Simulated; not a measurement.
## Ionic part of the dielectric constant of BeH2, mode by mode

The calculation used DFT PBE, scalar-relativistic, plane waves, PAW. Plane waves to 420 eV; Γ-centred k mesh 12×6×4; fixed occupations. No spin polarisation. Phonons by linear response, acoustic sum rule imposed.

Space group P1 (No. 1), triclinic, a = 2.418 Å, b = 3.919 Å, c = 6.078 Å, α = 89.2°, β = 79.6°, γ = 90.0°. Be on its first site is surrounded by 4 H at 1.42–1.47 Å; Be on its second site has 4 H at 1.42–1.47 Å; around H on its first site lie 2 Be at 1.42–1.44 Å; H on its second site has 2 Be at 1.47 Å; H on its third site is surrounded by 2 Be at 1.42–1.44 Å; H on its fourth site is surrounded by 2 Be at 1.47 Å.

The structure comes from a generated guess, relaxed at this level; another structure or a mixture of phases may lie lower. No dispersion correction is applied, so modes and constants that involve weak contacts between layers, chains or molecules come out too soft.

The primitive cell has V = 56.64 Å³ and ε∞,zz = 2.166. Each polar mode adds Δε = (4.92064×10⁷/V)·S/ν² along z, with S its oscillator strength in e²/amu, ν in cm⁻¹ and V in Å³.

**Question.** From these modes, find each Δε and ε0,zz.
```tsv
ν (cm⁻¹)	S_zz (e²/amu)
419.83	0.0019
701.23	0.00021
754.62	0.00436
1136.95	0.00029
1357.15	0.07762
1410.29	0.1518
1914.53	0.00066
1926.28	0.2263
```

**Answer.**
```csv
ν (cm⁻¹),Δε
419.83,0.01
701.23,0.00
754.62,0.01
1136.95,0.00
1357.15,0.04
1410.29,0.07
1914.53,0.00
1926.28,0.05
```

The sum is 0.18, so ε0,zz = 2.35; the run's tensor has 2.34.

**Question.** Where do the longitudinal modes lie for a wave vector along z?

**Answer.** At 420.66, 701.29, 755.68, 1137.00, 1364.63, 1433.87, 1914.56, 1950.99 cm⁻¹. The Lyddane–Sachs–Teller product Π(ν_LO/ν_TO)² = 1.08 agrees with ε0/ε∞ = 1.08.

Run time: the PBE phonon run behind this needed 4.7 min on one thread of Intel Xeon at 2.5 GHz (Skylake/Cascade Lake), with a peak memory of 0.77 GiB. Command: `dft run input.yaml --threads 1 --pin off --max-ram 2560MiB --backend cpu --events-out ev --progress --plain --runs-dir out`. The host was shared, and the program was a development build.
